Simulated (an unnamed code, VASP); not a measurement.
SiSe3 in VASP and in the unnamed code

INCAR

```
  PREC = Accurate
  ENCUT = 600
  EDIFF = 1E-7
  ISMEAR = 0
  SIGMA = 0.1
  LREAL = F
  LASPH = T
  NELM = 100
  ALGO = Normal
  ISIF = 3
  LWAVE = F
  LCHARG = F
  GGA = PE
  IBRION = 2
  NSW = 100
  EDIFFG = -0.01
```

File KPOINTS:

```
regular mesh
0
Gamma
  10 10 10
```

File POSCAR:

```
SiSe3
1.0
    4.3343080213      0.0000000000      0.0000000000
    0.0000000000      4.3343080213      0.0000000000
    0.0000000000      0.0000000000      4.3343080213
Si Se
1 3
Direct
    0.0000000000      0.0000000000      0.0000000000
    0.0000000000      0.5000000000      0.5000000000
    0.5000000000      0.0000000000      0.5000000000
    0.5000000000      0.5000000000      0.0000000000
```

Input for the unnamed code:

```yaml
crystal:
  lattice:
    - [4.3343080213, 0.0, 0.0]
    - [0.0, 4.3343080213, 0.0]
    - [0.0, 0.0, 4.3343080213]
  atoms:
    - { symbol: Si, position: [0.0, 0.0, 0.0] }
    - { symbol: Se, position: [0.0, 0.5, 0.5] }
    - { symbol: Se, position: [0.5, 0.0, 0.5] }
    - { symbol: Se, position: [0.5, 0.5, 0.0] }
basis:
  ecutwfc: 420
kpoints:
  mp_grid: { grid: [10, 10, 10] }
hamiltonian:
  xc: pbe
scf:
  occupations: { method: gaussian, width: 0.1 }
output:
  forces: true
  stress: true
  eigenvalues: true
relax:
  adjacent_minimum: "off"
  f_tol: 0.01
  max_steps: 80
  cell: { stress_tol: 0.05 }
```

Alike in both runs: task relaxation of cell and atoms; functional PBE; k mesh 10 × 10 × 10; occupations gaussian, width 0.1 eV; no spin polarisation.

|  | VASP | unnamed code |
| --- | --- | --- |
| version | VASP 6.6.1 | unnamed code |
| potentials or method | VASP PAW PBE potentials, release 64 (Si, Se) | scalar-relativistic, plane waves, PAW |
| plane-wave cutoff (eV) | 600 | 420 |
| valence electrons in the cell | 22 | 52 |

```tsv
	VASP	unnamed code	unnamed code less VASP
gap on the k mesh at the Fermi level, each at its own relaxed structure (eV)	none	none	-
relaxed volume (Å³/atom)	20.06	20.06	-0.003
relaxed cell length with the largest relative difference (Å)	4.314	4.313	-0.0002
```

A gap of «none» marks a metal or a gap that the smearing closes. The two sets of potentials don't hold the same shells in valence.
